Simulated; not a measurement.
CrN:

```
CELL_PARAMETERS angstrom
2.60648 0.00000 0.00000
0.00000 2.60648 0.00000
0.00000 0.00000 2.60648
ATOMIC_POSITIONS crystal
Cr 0.00000 0.00000 0.00000
N 0.50000 0.50000 0.50000
```

The cell comes from a database or a generator and needn't be the stable form of this composition.

```yaml
Program: an electronic-structure code
Task: single point
Functional: PBE
Potentials_or_basis: built-in PAW
Cutoff: "420 eV (not typed: the program's choice for these potentials)"
k_mesh: 10 × 10 × 10
Occupations: fermi-dirac, width 0.05 eV
Spin: collinear spin, ferromagnetic start
Starting_moments: "[3.0, 0.0] μB"
```

On this cell: pressure -27.1 GPa; largest force zero by symmetry; net moment 1.08 μB per cell; site moments Cr +1.15; N -0.21 μB; band gap on the k mesh none (metal or under the smearing width).

The same run follows on a disturbed copy (atoms moved at random, drawn with an rms of 0.05 Å):

```
Cr N
1.0
     2.60648    0.00000    0.00000
     0.00000    2.60648    0.00000
     0.00000    0.00000    2.60648
Cr N
1 1
Direct
  0.01263 0.00269 0.99641
  0.48410 0.50222 0.50036
```

Problem. What changes?

Solution. The energy (extrapolated to zero smearing) moves by -3.8 meV/atom; pressure -26.7 GPa; largest force 0.190 eV/Å; net moment 1.08 μB per cell; site moments Cr +1.13; N -0.20 μB; band gap on the k mesh none (metal or under the smearing width).

Forces on the atoms (eV/Å):
```
Cr   0.188  0.003 -0.026
N   -0.188 -0.003  0.026
```

Stress tensor (GPa, compression positive):
```
-26.05   0.02  -0.16
  0.02 -27.08   0.00
 -0.16   0.00 -27.06
```

The energy falls, though the first cell shows no forces: that form is unstable against this distortion, unless noise or another electronic state is at work.

Caveats: a cell with one magnetic atom can't hold antiferromagnetic order, which such compounds often take; so large a pressure means that the cell lies far from this level's equilibrium, or that cutoff or potentials fall short (some runs).

Of two timed runs behind this (PBE single point; inputs of 2 atoms), the shorter took 2.2 s of wall time and the longer 25 s, on one thread of Intel Xeon at 2.3 GHz. Launch command: `dft run input.yaml --threads 1 --pin off --max-ram 3584MiB --backend cpu --events-out ev --progress --plain --runs-dir out`. The hosts were shared with other jobs. The program was a development build.
